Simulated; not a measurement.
## Relaxation: ZrGeSe

Run with:

```bash
dft run input.yaml --threads 2 --pin off --max-ram 3584MiB --backend cpu --events-out ev --progress --plain --runs-dir out
```

Input:

```yaml
crystal:
  lattice:
    - [3.743029, 0.0, 0.0]
    - [0.0, 3.743029, 0.0]
    - [0.0, 0.0, 8.294801]
  atoms:
    - { symbol: Ge, position: [0.0, 0.0, 0.0] }
    - { symbol: Ge, position: [0.5, 0.5, 0.0] }
    - { symbol: Zr, position: [0.0, 0.5, 0.277] }
    - { symbol: Zr, position: [0.5, 0.0, 0.723] }
    - { symbol: Se, position: [0.0, 0.5, 0.622] }
    - { symbol: Se, position: [0.5, 0.0, 0.378] }
  symmetry: { tolerance: 0.0003 }
kpoints:
  mp_grid: { grid: [5, 5, 3], shift: [0, 0, 0] }
magnetization:
  noncollinear: true
  spin_orbit: true
scf:
  occupations: { method: fermi_dirac, width: 0.0638 }
  lower_state_search: "off"
hamiltonian:
  pseudopotentials: { kind: paw_fr }
  xc: pbe
basis:
  ecutwfc: 420
  fft_grid_basis: typed
relax:
  max_steps: 40
  cell: { p_target: 0.0 }
output:
  forces: true
  stress: true
  eigenvalues: true
  bader: true
  populations: true
  elf: true
  write_potential: true
  volumetric_format: npy
  dos:
    e_range: [-12, 8]
    de: 0.05
    projected: { site_lists: { Ge: [Ge], Se: [Se], Zr: [Zr] } }
    method: { smearing: { sigma: 0.1, scheme: gaussian } }
checkpoint:
  read: saved_state
```

Origin of the cell: a known structure type with other elements, at an estimated volume, so it need not be a known compound.

The saved state is a converged single point of the same cell.

Steps («new basis» is an SCF on plane waves selected anew at the same cell):

```json
{"step": "1", "ΔF (meV/atom)": "0.0", "max force component (eV/Å)": "1.325", "P (GPa)": "0.54", "volume (Å³)": "116.21", "SCF iterations": "7", "step was": "accepted"}
{"step": "2", "ΔF (meV/atom)": "-1.3", "max force component (eV/Å)": "1.361", "P (GPa)": "1.59", "volume (Å³)": "115.87", "SCF iterations": "9", "step was": "accepted"}
{"step": "3", "ΔF (meV/atom)": "-25.7", "max force component (eV/Å)": "0.101", "P (GPa)": "-0.38", "volume (Å³)": "117.23", "SCF iterations": "8", "step was": "accepted"}
{"step": "4", "ΔF (meV/atom)": "-26.0", "max force component (eV/Å)": "0.029", "P (GPa)": "-0.05", "volume (Å³)": "116.97", "SCF iterations": "6", "step was": "accepted"}
{"step": "5", "ΔF (meV/atom)": "-26.1", "max force component (eV/Å)": "0.025", "P (GPa)": "0.15", "volume (Å³)": "116.81", "SCF iterations": "7", "step was": "accepted"}
{"step": "6", "ΔF (meV/atom)": "-26.1", "max force component (eV/Å)": "0.002", "P (GPa)": "-0.06", "volume (Å³)": "117.08", "SCF iterations": "6", "step was": "accepted"}
{"step": "7", "ΔF (meV/atom)": "-26.1", "max force component (eV/Å)": "0.001", "P (GPa)": "0.01", "volume (Å³)": "117.00", "SCF iterations": "6", "step was": "accepted"}
{"step": "8", "ΔF (meV/atom)": "-26.2", "max force component (eV/Å)": "0.000", "P (GPa)": "0.01", "volume (Å³)": "117.00", "SCF iterations": "6", "step was": "new basis"}
```

Before:

Space group P4/nmm (No. 129); the run's cell has a = 3.743 Å, b = 3.743 Å, c = 8.295 Å, α = 90.00°, β = 90.00°, γ = 90.00°. Shortest distances: Ge–Ge 2.65 Å, Se–Zr 2.78 Å, Ge–Zr 2.96 Å, Se–Se 3.33 Å.

The relaxed structure.

Space group P4/nmm (No. 129); the run's cell has a = 3.729 Å, b = 3.729 Å, c = 8.412 Å, α = 90.00°, β = 90.00°, γ = 90.00°. Shortest distances: Ge–Ge 2.64 Å, Se–Zr 2.81 Å, Ge–Zr 2.89 Å, Se–Se 3.33 Å.

```yaml
crystal:
  lattice:
    - [3.72945, 0.00000, 0.00000]
    - [0.00000, 3.72945, 0.00000]
    - [0.00000, 0.00000, 8.41162]
  atoms:
    - { symbol: Ge, position: [0.00000, 0.00000, 0.00000] }
    - { symbol: Ge, position: [0.50000, 0.50000, 0.00000] }
    - { symbol: Zr, position: [0.00000, 0.50000, 0.26244] }
    - { symbol: Zr, position: [0.50000, 0.00000, 0.73756] }
    - { symbol: Se, position: [0.00000, 0.50000, 0.62094] }
    - { symbol: Se, position: [0.50000, 0.00000, 0.37906] }
```

* Free energy lowered by: 26.2 meV/atom
* Volume change: 0.67 %
* Final pressure: 0.01 GPa
* Relaxation steps listed: 8
* Formation energy (elements under the same functional, gases as molecules, uncorrected): -1.044 eV/atom

Caveats: no moments, though an odd count or open d shells may carry them; the k mesh is coarse if the cell is a metal; the relaxation held the start's symmetry, so the end may be a saddle point.

Time: 180 s of wall time on 2 CPU thread(s) of a shared host, from a saved density.
